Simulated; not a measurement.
The elements of this relaxed trial crystal are hidden behind letters.

```
lattice vectors (Å)
   5.5009    0.0000    0.0000
   0.0000    5.5009    0.0000
   0.0000    0.0000    5.5009
fractional positions
X 0.0000 0.5000 0.5000
X 0.7471 0.7471 0.2529
X 0.5000 0.0000 0.5000
X 0.5000 0.5000 0.0000
X 0.7471 0.2529 0.7471
X 0.2529 0.7471 0.7471
X 0.2529 0.2529 0.2529
Z 0.0000 0.0000 0.0000
```

All numbers below come from DFT PBE, scalar-relativistic, plane waves, PAW. The final run on the 8-atom cell used 420 eV, a Γ-centred 8×8×8 mesh, 0.02 eV smearing and no spin polarisation.

| Quantity | Value |
| --- | --- |
| Space group | P-43m (No. 215) |
| Conventional cell | a = 5.501 Å |
| Volume per atom | 20.81 Å³ |
| Density | 2.69 g/cm³ |
| Energy over the elements | +0.007 eV/atom |
| Gap on the 8×8×8 mesh of the 8-atom cell | 0.42 eV |

Energies are uncorrected and count from the elements' standard states at the same level.

Question: X is a p-block element of period 3 and Z is a p-block element of period 4. Which elements are they?

Answer: X = Si, Z = Ge, so the formula is Si7Ge. Density times volume gives a mean mass of 2.69 × 20.81/1.6605 = 33.7 u per atom, and this set has 33.7 u. Si on a site of symmetry -42m is surrounded by 4 Si at 2.37 Å; Si on a site of symmetry 3m is surrounded by 3 Si at 2.37 Å and 1 Ge at 2.41 Å; Ge has 4 Si at 2.41 Å. Other sets within the hints have nearly the same mass, so mass alone doesn't settle it; this one was computed.

Kohn–Sham gaps at this level usually fall short of measured ones. A later test with randomly moved atoms came back to the same energy, though modes that don't fit the test's cell weren't probed.

Run times: of two of the runs behind this (PBE cell relaxation; inputs of 8 atoms), the shorter took 23 s of wall time and the longer 2.4 min, on one thread of Intel Xeon at 2.5 GHz (Skylake/Cascade Lake). Launch command: `dft run input.yaml --threads 1 --pin off --max-ram 2560MiB --backend cpu --events-out ev --progress --plain --runs-dir out`. The hosts were shared with other jobs. The program was a development build.
